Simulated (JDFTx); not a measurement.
# CuO (Pm-3m) in JDFTx: reference runs, part 2 of 2

JDFTx 1.7.0 (patched build).

## Step 5: Equation of state, PBE, 7.98 Å³/atom (volume scaled by 0.96)

File CuO.in:

```
lattice \
    4.7584295053     0.0000000000     0.0000000000 \
    0.0000000000     4.7584295053     0.0000000000 \
    0.0000000000     0.0000000000     4.7584295053
coords-type Lattice
ion Cu     0.0000000000     0.0000000000     0.0000000000 1
ion O      0.5000000000     0.5000000000     0.5000000000 1

ion-species pseudo/Cu.upf
ion-species pseudo/O.upf
elec-cutoff 46 368
elec-ex-corr gga-PBE
kpoint-folding 10 10 10
elec-smearing Fermi 0.0018374661
elec-n-bands 19
electronic-SCF nIterations 100 energyDiffThreshold 1e-09
electronic-minimize nIterations 30 energyDiffThreshold 1e-7
forces-output-coords Cartesian

dump-name run.$VAR
dump End Ecomponents EigStats BandEigs Kpoints Forces Stress
```

On the command line:

```bash
> jdftx -c 1 -i CuO.in -o CuO.out
```

The run converged. Its results:

```yaml
Free_energy: -5481.5980 eV
Pressure: 32.3 GPa
Band_gap_on_the_k_mesh: none (metal or under the smearing width)
Loewdin_charges: Cu +1.01; O -0.88 e
```

Caveat: an odd number of electrons without spin polarisation forces a metal; a magnetic or distorted state may lie lower; the run has no spin polarisation; semilocal functionals often make such compounds metallic where correlation or magnetic order opens a gap, which also shifts bond lengths.

## Step 6: Equation of state, PBE, 8.15 Å³/atom (volume scaled by 0.98)

Edit CuO.in of step 5 so:

```diff
@@ -1,5 +1,5 @@
 lattice \
-    4.7584295053     0.0000000000     0.0000000000 \
-    0.0000000000     4.7584295053     0.0000000000 \
-    0.0000000000     0.0000000000     4.7584295053
+    4.7912472976     0.0000000000     0.0000000000 \
+    0.0000000000     4.7912472976     0.0000000000 \
+    0.0000000000     0.0000000000     4.7912472976
 coords-type Lattice
```

Potentials or basis: PseudoDojo-SR-PBE-0.5-standard with smoothed tails.

On the command line:

```bash
> jdftx -c 1 -i CuO.in -o CuO.out
```

Results (log left out):

| Property | Result |
| --- | --- |
| Free energy | -5481.6586 eV |
| Pressure | 26.1 GPa |
| Band gap on the k mesh | none (metal or under the smearing width) |
| Loewdin charges | Cu +1.00; O -0.88 e |

Caveat: an odd number of electrons without spin polarisation forces a metal; a magnetic or distorted state may lie lower; the run has no spin polarisation; semilocal functionals often make such compounds metallic where correlation or magnetic order opens a gap, which also shifts bond lengths.

## Step 7: Equation of state, PBE, 8.32 Å³/atom

Edit CuO.in of step 6 so:

```diff
@@ -1,5 +1,5 @@
 lattice \
-    4.7912472976     0.0000000000     0.0000000000 \
-    0.0000000000     4.7912472976     0.0000000000 \
-    0.0000000000     0.0000000000     4.7912472976
+    4.8236215721     0.0000000000     0.0000000000 \
+    0.0000000000     4.8236215721     0.0000000000 \
+    0.0000000000     0.0000000000     4.8236215721
 coords-type Lattice
```

On the command line:

```bash
> jdftx -c 1 -i CuO.in -o CuO.out
```

It converged, with:

```
Free energy            : -5481.7070 eV
Pressure               : 20.5 GPa
Band gap on the k mesh : none (metal or under the smearing width)
Loewdin charges        : Cu +1.00; O -0.87 e
```

Caveat: an odd number of electrons without spin polarisation forces a metal; a magnetic or distorted state may lie lower; the run has no spin polarisation; semilocal functionals often make such compounds metallic where correlation or magnetic order opens a gap, which also shifts bond lengths.

## Step 8: Equation of state, PBE, 8.48 Å³/atom (volume scaled by 1.02)

Edit CuO.in of step 7 so:

```diff
@@ -1,5 +1,5 @@
 lattice \
-    4.8236215721     0.0000000000     0.0000000000 \
-    0.0000000000     4.8236215721     0.0000000000 \
-    0.0000000000     0.0000000000     4.8236215721
+    4.8555670168     0.0000000000     0.0000000000 \
+    0.0000000000     4.8555670168     0.0000000000 \
+    0.0000000000     0.0000000000     4.8555670168
 coords-type Lattice
```

On the command line:

```bash
> jdftx -c 1 -i CuO.in -o CuO.out
```

It converged, with:

```
Free energy            : -5481.7443 eV
Pressure               : 15.4 GPa
Band gap on the k mesh : none (metal or under the smearing width)
Loewdin charges        : Cu +0.99; O -0.87 e
```

Caveat: an odd number of electrons without spin polarisation forces a metal; a magnetic or distorted state may lie lower; the run has no spin polarisation; semilocal functionals often make such compounds metallic where correlation or magnetic order opens a gap, which also shifts bond lengths.

## Step 9: Equation of state, PBE, 8.65 Å³/atom (volume scaled by 1.04)

Edit CuO.in of step 8 so:

```diff
@@ -1,5 +1,5 @@
 lattice \
-    4.8555670168     0.0000000000     0.0000000000 \
-    0.0000000000     4.8555670168     0.0000000000 \
-    0.0000000000     0.0000000000     4.8555670168
+    4.8870975562     0.0000000000     0.0000000000 \
+    0.0000000000     4.8870975562     0.0000000000 \
+    0.0000000000     0.0000000000     4.8870975562
 coords-type Lattice
```

Potentials or basis: PseudoDojo-SR-PBE-0.5-standard with smoothed tails.

On the command line:

```bash
> jdftx -c 1 -i CuO.in -o CuO.out
```

It converged, with:

```yaml
Free_energy: -5481.7717 eV
Pressure: 10.9 GPa
Band_gap_on_the_k_mesh: none (metal or under the smearing width)
Loewdin_charges: Cu +0.99; O -0.86 e
```

Caveat: an odd number of electrons without spin polarisation forces a metal; a magnetic or distorted state may lie lower; the run has no spin polarisation; semilocal functionals often make such compounds metallic where correlation or magnetic order opens a gap, which also shifts bond lengths.

## Step 10: Equation of state, PBE, 8.81 Å³/atom (volume scaled by 1.06)

Edit CuO.in of step 9 so:

```diff
@@ -1,5 +1,5 @@
 lattice \
-    4.8870975562     0.0000000000     0.0000000000 \
-    0.0000000000     4.8870975562     0.0000000000 \
-    0.0000000000     0.0000000000     4.8870975562
+    4.9182264054     0.0000000000     0.0000000000 \
+    0.0000000000     4.9182264054     0.0000000000 \
+    0.0000000000     0.0000000000     4.9182264054
 coords-type Lattice
```

On the command line:

```bash
> jdftx -c 1 -i CuO.in -o CuO.out
```

The run converged. Its results:

| Quantity | Value |
| --- | --- |
| Free energy | -5481.7901 eV |
| Pressure | 6.8 GPa |
| Band gap on the k mesh | none (metal or under the smearing width) |
| Loewdin charges | Cu +0.98; O -0.86 e |

Caveat: an odd number of electrons without spin polarisation forces a metal; a magnetic or distorted state may lie lower; the run has no spin polarisation; semilocal functionals often make such compounds metallic where correlation or magnetic order opens a gap, which also shifts bond lengths.

## Step 11: Equation of state, PBE

Potentials or basis: PseudoDojo-SR-PBE-0.5-standard with smoothed tails.

This step only gathers the single runs of the series.

Results:

* Equilibrium volume: 9.14 Å³/atom (rough: see the caveat)
* Bulk modulus: 174 GPa (rough)

Energy against volume, from the lowest point:
```csv
volume (Å³/atom),energy (meV/atom)
7.817,133.16
7.983,96.02
8.149,65.71
8.316,41.54
8.482,22.90
8.648,9.21
8.815,0.00
```

Caveat: the minimum lies near or beyond the end of the volumes run; the run has no spin polarisation.

## Step 12: Summary

```csv
task,cell,further solve for the empty bands,gap on the mesh (eV),pressure (GPa)
single point,as given,yes,none,20.5
single point,"atoms moved at random, drawn with an rms of 0.05 Å",yes,none,21.0
equation of state,as given,-,-,-
```

Alike in all rows: level PBE; potentials or basis PseudoDojo-SR-PBE-0.5-standard with smoothed tails; no spin polarisation; k mesh 10 × 10 × 10; cutoff (eV) 1252; smearing fermi-dirac 0.05 eV.

Caveats: the run has no spin polarisation; an odd number of electrons without spin polarisation forces a metal (some runs); a magnetic or distorted state may lie lower (some runs); semilocal functionals often make such compounds metallic where correlation or magnetic order opens a gap, which also shifts bond lengths (some runs); so large a pressure means that the cell lies far from this level's equilibrium, or that cutoff or potentials fall short (some runs); the minimum lies near or beyond the end of the volumes run (some runs).

Absolute energies hang on the potentials; compare differences alone.
